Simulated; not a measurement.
# Ga started on an In site next to Ga started on an In site in zincblende InP, 64 atoms, charge 0

All numbers come from an electronic-structure code (PAW, plane waves, no spin–orbit coupling) at the single k point (¼, ¼, ¼) without its symmetry partners. The atoms were relaxed with PBEsol in a fixed cell; other functionals are single points on those atoms unless said otherwise. The valence top and gap of the host come from its small cell on a dense mesh, with the band extrema sought between the mesh points, lined up by the mean potential, PBEsol gap 0.57 eV, HSE06 gap 1.44 eV.

Cell: a = 11.756 Å, b = 11.756 Å, c = 11.756 Å, α = 90.00°, β = 90.00°, γ = 90.00°.

Nearest atoms after relaxation, from the placed atom (for vacancies from the middle of the vacant sites): P at 2.40 Å, P at 2.40 Å, P at 2.41 Å, P at 2.43 Å.

Chemical potentials μ are those of reference phases of the elements at zero temperature by the same functional (the usual solids, diamond for C, grey Sn, and the molecules H2, N2, O2, F2, Cl2, Br2 and S8).

| functional | E(defect) − E(host) − Σ nμ + q·E_VBM (eV) | monopole (eV) | alignment (eV) | formation energy at E_F = VBM (eV) | moment (μB) | wall time, shared host |
| --- | --- | --- | --- | --- | --- | --- |
| PBEsol | -0.44 | 0.00 | 0.00 | -0.44 | 0 (no spin) | 3.8 s on NVIDIA GB200 (relaxation) |
| HSE06 | -0.46 | 0.00 | 0.00 | -0.46 | 0 (no spin) | 27 s on NVIDIA GB200 |

All elements are taken at their own reference at once; growth conditions shift these energies, within the limits that competing phases set.

One k point and a cell of this size can leave errors of several tenths of an eV in such numbers.
